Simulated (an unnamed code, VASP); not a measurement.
# ZnSe (ZnSe(110), zinc blende) in two plane-wave programs, part 3 of 3

Aim: how closely do two programs agree when they are given the same cell, functional and k mesh? Of the first pair: The structure shown is the start of the unnamed-code relaxation below; VASP solves that cell, so the two are compared at the walk's first step.

VASP 6.6.1 and the unnamed code.

So far. Step 4 (Differences): The forces differ by 4.2 meV/Å r.m.s., which is 1.3 % of the r.m.s. force of 0.321 eV/Å (both taken over all components). Where the cell holds vacuum, a pressure given here is an average over it and none of the material. Step 5 (unnamed code: relaxation, PBE): This is the run of step 2 again, met here at its other cell.

**6. VASP: single point, PBE, relaxed atoms in a fixed cell, pair 2**

Level of this step: PBE; plane waves and PAW (Se, Zn) (VASP).

The same cell, functional, mesh and smearing now go to VASP, with its own data sets.

INCAR reads:

```
SYSTEM = ZnSe
PREC = Accurate
ENCUT = 400
EDIFF = 1E-06
NELM = 120
ISMEAR = -1
SIGMA = 0.01
LREAL = .FALSE.
ALGO = Normal
GGA = PE
NBANDS = 122
LORBIT = 11
LWAVE = .FALSE.
LCHARG = .FALSE.
ISIF = 2
LDIPOL = .TRUE.
IDIPOL = 3
DIPOL = 0.5 0.5 0.5
LVHAR = .TRUE.
LASPH = .TRUE.
GGA_COMPAT = .FALSE.
EFERMI = MIDGAP
NELMDL = -8
KPAR = 4
```

POSCAR reads:

```
ZnSe
1.0
    4.0078812358      0.0000000000      0.0000000000
    0.0000000000      5.6680000000      0.0000000000
    0.0000000000      0.0000000000     36.0394061788
Se Zn
11 11
Direct
    0.5000000000      0.4807442513      0.2125366617
    0.0000000000      0.0030120565      0.2752221975
    0.5000000000      0.4976958312      0.3300657454
    0.0000000000      0.0004066886      0.3880417233
    0.5000000000      0.5000000000      0.4443958480
    0.0000000000      0.0000000000      0.5000000000
    0.5000000000      0.5000000000      0.5556041520
    0.0000000000      0.0021781593      0.6124038708
    0.5000000000      0.4988844056      0.6701752143
    0.0000000000      0.0042887370      0.7251092217
    0.5000000000      0.4818824664      0.7877406968
    0.0000000000      0.6827868903      0.2310057663
    0.5000000000      0.2587259118      0.2711254602
    0.0000000000      0.7527068308      0.3319468283
    0.5000000000      0.2544826300      0.3871901157
    0.0000000000      0.7500000000      0.4443958480
    0.5000000000      0.2500000000      0.5000000000
    0.0000000000      0.7524815885      0.5562500946
    0.5000000000      0.2565259650      0.6129105559
    0.0000000000      0.7538017739      0.6684265192
    0.5000000000      0.2600318109      0.7291283096
    0.0000000000      0.6840213904      0.7693117231
```

KPOINTS reads:

```
Automatic mesh
0
Gamma
8 6 1
0 0 0
```

PAW data sets: Se and Zn (PBE family, release 64).

Started as:

```console
> mpirun -np 4 vasp_std
```

What it wrote:

```text
[banner, memory and clock lines left out]
running    4 mpi-ranks, on    1 nodes
[...]
[... a notice as in an earlier step ...]

 LDA part: xc-table for (Slater+PW92), standard interpolation
 POSCAR, INCAR and KPOINTS ok, starting setup
[...]
entering main loop
       N       E                     dE             d eps       ncg     rms          rms(c)
DAV:   1     0.141111655255E+04    0.14111E+04   -0.74072E+04  4992   0.134E+03
DAV:   2     0.137770285958E+03   -0.12733E+04   -0.12132E+04  5272   0.336E+02
DAV:   3    -0.576490238822E+02   -0.19542E+03   -0.19308E+03  5382   0.140E+02
DAV:   4    -0.686432752446E+02   -0.10994E+02   -0.10922E+02  5616   0.304E+01
[...]
DAV:  26    -0.654065481649E+02   -0.16220E-05   -0.52715E-08  3520   0.123E-03    0.293E-04
DAV:  27    -0.654065494677E+02   -0.13028E-05   -0.29662E-08  3440   0.641E-04    0.219E-04
DAV:  28    -0.654065502183E+02   -0.75060E-06   -0.14128E-08  3312   0.765E-04
   1 F= -.65406550E+02 E0= -.65406550E+02  d E =0.000000E+00
```

From OUTCAR (step 6):

```text
  Total        3.5007987      2.8896972      0.8698463      0.0000000      0.0440691      0.0000000
  in kB        6.8510228      5.6551042      1.7022792      0.0000000      0.0862427      0.0000000
  external PRESSURE =       4.7361354 kB  Pullay stress =       0.0000000 kB

 POSITION                                       TOTAL-FORCE (eV/Angst)
 -----------------------------------------------------------------------------------
      2.00394      2.72486      7.65970         0.000000     -0.013144     -0.027979
      0.00000      0.01707      9.91884         0.000000      0.009150      0.007195
      2.00394      2.82094     11.89537         0.000000     -0.005852      0.002824
      0.00000      0.00231     13.98479         0.000000     -0.001729      0.003136
      2.00394      2.83400     16.01576         0.000000     -0.038436     -0.190820
      0.00000      0.00000     18.01970         0.000000      0.004790      0.054351
      2.00394      2.83400     20.02364         0.000000      0.021785      0.219049
      0.00000      0.01235     22.07067         0.000000     -0.001243     -0.002409
      2.00394      2.82768     24.15272         0.000000     -0.006281     -0.003176
      0.00000      0.02431     26.13251         0.000000      0.009109     -0.007918
      2.00394      2.73131     28.38971         0.000000     -0.013171      0.027605
      0.00000      3.87004      8.32531         0.000000      0.005459     -0.005331
      2.00394      1.46646      9.77120         0.000000      0.000220     -0.002691
      0.00000      4.26634     11.96317         0.000000      0.001579     -0.003672
[...]
-----------------------------------------------------------------------------------
    total drift:                                0.000000     -0.000705      0.003540

  FREE ENERGIE OF THE ION-ELECTRON SYSTEM (eV)
  ---------------------------------------------------
  free  energy   TOTEN  =       -65.4065502183 eV

  energy  without entropy=      -65.4065502183  energy(sigma->0) =      -65.40655022

[... 2 parts as in an earlier step ...]

[... 1 further part left out ...]
[key lines of the parts left out:]
E-fermi :  -0.4664
```

**7. Differences**

What differs besides the data sets and the points named for the pairs above, as far as they apply: the data sets hold 308 valence electrons in the unnamed code (on its default PAW (the set named soft_2) files) and 198 in VASP. Total energies have different zeros and are not compared.

Compared:

```csv
quantity,unnamed code,VASP,difference
gap on the k mesh (eV),1.447,1.447,0.000
```

Forces on 8 of the 22 atoms, those with the largest forces and the largest differences (eV/Å; atoms numbered as in POSCAR):

```csv
atom,"unnamed code x, y, z","VASP x, y, z"
Se1,"0.000, -0.001, 0.002","0.000, -0.013, -0.028"
Se5,"0.000, -0.037, -0.189","0.000, -0.038, -0.191"
Se6,"0.000, 0.005, 0.054","0.000, 0.005, 0.054"
Se7,"0.000, 0.023, 0.218","0.000, 0.022, 0.219"
Se10,"0.000, 0.002, -0.004","0.000, 0.009, -0.008"
Se11,"0.000, -0.001, -0.002","0.000, -0.013, 0.028"
Zn16,"0.000, 0.040, -0.073","0.000, 0.041, -0.074"
Zn17,"0.000, -0.028, -0.009","0.000, -0.028, -0.009"
```

The forces differ by 6.1 meV/Å r.m.s., which is 15.7 % of the r.m.s. force of 0.039 eV/Å (both taken over all components). A gap on the mesh is an upper bound, since the band edges may lie between its points. Where the cell holds vacuum, a pressure given here is an average over it and none of the material.

**8. Results**

| Item | Value |
| --- | --- |
| r.m.s. force difference (single point, PBE, start cell, pair 1) | 1.3 % of the r.m.s. force |
| r.m.s. force difference (single point, PBE, relaxed atoms in a fixed cell, pair 2) | 6.1 meV/Å |

What this shows: The r.m.s. force difference is 6.1 meV/Å (single point, PBE, relaxed atoms in a fixed cell, pair 2), within the 12 meV/Å picked in this series as the mark of a large difference. The data sets hold unlike numbers of valence electrons (308 in the unnamed code and 198 in VASP), so part of the differences may come from the potentials. How closely two codes agree says nothing of how well the functional describes the real material.

[Lines on the potential files, build, host, timing and source positions are cut from VASP's logs without a mark.]

[Logs are printed without paths, hosts, clocks, repeated set-up lines and the standing remarks that a program may print on its own settings, such as how far it seeks lower states.]

[Hosts, paths, dates, database ids (printed as entryN), source tags and the programs' standing remarks are cut or masked in the printed files.]

[VASP runs that did not converge can be left out without a line of their own.]
